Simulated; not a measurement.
All numbers below come from DFT PBE, scalar-relativistic, plane waves, PAW. Cutoff 420 eV, Γ-centred meshes of about 0.25 Å⁻¹ or finer for metals and 0.3 Å⁻¹ for insulators (2π included), Gaussian smearing. No spin polarisation.

These are static total energies at zero pressure.

Two relaxed structures of Zr2Ta3O2:

A.

```yaml
crystal:
  lattice:
    - [3.07579, 0.00000, 0.00000]
    - [-1.53790, 2.66371, 0.00000]
    - [0.00000, 0.00000, 13.21120]
  atoms:
    - { symbol: Zr, position: [0.66667, 0.33333, 0.40345] }
    - { symbol: Zr, position: [0.33333, 0.66667, 0.59655] }
    - { symbol: Ta, position: [0.33333, 0.66667, 0.18366] }
    - { symbol: Ta, position: [0.66667, 0.33333, 0.81634] }
    - { symbol: Ta, position: [0.00000, 0.00000, 0.00000] }
    - { symbol: O, position: [0.00000, 0.00000, 0.28939] }
    - { symbol: O, position: [0.00000, 0.00000, 0.71061] }
```

B.

```yaml
crystal:
  lattice:
    - [-1.62746, 1.62746, 9.90682]
    - [1.62746, -1.62746, 9.90682]
    - [1.62746, 1.62746, -9.90682]
  atoms:
    - { symbol: Zr, position: [0.81953, 0.81953, 0.00000] }
    - { symbol: Zr, position: [0.18047, 0.18047, 0.00000] }
    - { symbol: Ta, position: [0.58128, 0.58128, 0.00000] }
    - { symbol: Ta, position: [0.41872, 0.41872, 0.00000] }
    - { symbol: Ta, position: [0.00000, 0.00000, 0.00000] }
    - { symbol: O, position: [0.70016, 0.70016, 0.00000] }
    - { symbol: O, position: [0.29984, 0.29984, 0.00000] }
```

Problem. Which is lower in energy, and by how much?

Solution. B is lower, by 0.35 eV/atom. A has space group P-3m1 (No. 164), 15.5 Å³/atom and no gap on its mesh; B has space group I4/mmm (No. 139), 15.0 Å³/atom and no gap. Counting Ta or Zr atoms around O (for each partner element, those within 1.25 times its shortest distance or 1.15 times the sum of covalent radii, where it is the nearest in units of that sum or under 1.3), A and B both have O 6. The denser one is the lower, and pressure would at first widen the difference. Both come from trial cells of a structure search.

Spin–orbit coupling, which can matter for Ta, is left out. In P-3m1, I4/mmm an odd number of electrons in the primitive cell allows no gap without spin; a larger cell or a magnetic state could open one. Trial moments fell under 0.15 μB along the way in P-3m1 and I4/mmm; another start might hold them. With atoms moved at random, B came back. A had no clear such test and can be a saddle point.

Wall times with 7 atoms in the input, where recorded: PBE single point (4 runs), 18 to 83 s each; PBE cell relaxation (2 runs), 2.3 to 8.5 min each. They ran on one thread of Intel Xeon at 2.7 GHz. Launch command: `dft run input.yaml --threads 1 --pin off --max-ram 2560MiB --backend cpu --events-out ev --progress --plain --runs-dir out`. This isn't a like-for-like benchmark. The hosts were shared, and the program was a development build.
